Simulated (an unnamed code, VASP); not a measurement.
# One calculation of CuO, two programs

Contents of INCAR:

```
PREC = Accurate
ENCUT = 520
EDIFF = 1E-6
ISMEAR = -1
SIGMA = 0.05
LREAL = False
LASPH = True
NELM = 150
ALGO = Normal
ISIF = 2
LWAVE = False
LCHARG = True
LMAXMIX = 4
LDAU = True
LDAUTYPE = 2
LDAUL = 2 -1
LDAUU = 3 0
LDAUJ = 0 0
LDAUPRINT = 1
GGA = CA
LELF = True
LVHAR = True
NBANDS = 25
```

Contents of KPOINTS:

```
Automatic mesh
0
Gamma
  10 10 6
```

Contents of POSCAR:

```
CuO
1.0
    3.1795331000      0.0000000000      0.0000000000
   -1.5897665500      2.7535564400      0.0000000000
    0.0000000000      0.0000000000      4.4314907300
Cu O
2 2
Direct
    0.0000000000      0.0000000000      0.0000000000
    0.0000000000      0.0000000000      0.5000000000
    0.3333333333      0.6666666667      0.2500000000
    0.6666666667      0.3333333333      0.7500000000
```

input.yaml

```yaml
crystal:
  lattice:
    - [3.1795331, 0.0, 0.0]
    - [-1.58976655, 2.75355644, 0.0]
    - [0.0, 0.0, 4.43149073]
  atoms:
    - { symbol: Cu, position: [0.0, 0.0, 0.0] }
    - { symbol: Cu, position: [0.0, 0.0, 0.5] }
    - { symbol: O, position: [0.3333333333, 0.6666666667, 0.25] }
    - { symbol: O, position: [0.6666666667, 0.3333333333, 0.75] }
hamiltonian:
  xc: lda
  pseudopotentials: { kind: paw }
  hubbard: { sites: [{ species: Cu, l: d, u_eff: 3.0 }] }
kpoints:
  mp_grid: { grid: [10, 10, 6] }
scf:
  occupations: { method: fermi_dirac, width: 0.05 }
  n_extra_bands: 10
output:
  forces: true
  stress: true
  eigenvalues: true
  dos: { projected: true, de: 0.05, nscf_kmesh: { grid: [15, 15, 9] } }
```

Measurements of this composition are mostly on another form, of space group No. 15.

Alike in both runs: functional LDA; k mesh 10 × 10 × 6; occupations fermi-dirac, width 0.05 eV; no spin polarisation; Hubbard terms Cu d U = 3.0 eV.

```csv
,VASP,unnamed code
version,VASP 6.6.1,unnamed code
potentials or method,"VASP PAW LDA potentials, release 64 (Cu, O)",unnamed-code PAW
plane-wave cutoff (eV),520,420
valence electrons in the cell,34,50
task,single point,projected density of states
```

|  | VASP | unnamed code | unnamed code less VASP |
| --- | --- | --- | --- |
| gap on the k mesh at the Fermi level (eV) | none | none | - |
| pressure (GPa) | -12.6 | -8.5 | +4.07 |
| largest component of the traceless stress (GPa) | 27.79 | 27.81 | +0.024 |

The programs project onto different local orbitals, so the same U acts differently. A gap of «none» marks a metal or a gap that the smearing closes. The two sets of potentials don't hold the same shells in valence.

Caveats: the run has no spin polarisation; U without spin polarisation on a metal has little footing; the pressure holds a Pulay correction of +1.0 GPa for the finite cutoff (unnamed code); the PAW data sets come from PBE, with cores solved anew for the run's functional, which leaves a small shift of forces and pressure (unnamed code); the density of states is complete only up to the lowest level of the last band computed (unnamed code).

Cost of the runs:

|  | VASP | unnamed code |
| --- | --- | --- |
| wall time | not given | 6.9 s |
| run on | 1 core | 2 threads |
| processor | Intel Xeon 6975P-C (Granite Rapids) | Arm Neoverse V2 |
| launch command | `mpirun -np 1 vasp_std > vasp.out` | `dft run input.yaml --threads 2 --pin off --max-ram 5632MiB --backend cpu --events-out ev --progress --plain --runs-dir out` |

Each time is that of a single run on a shared host, so it is rough. A run may also have computed things that aren't shown. The unnamed code was a development build.
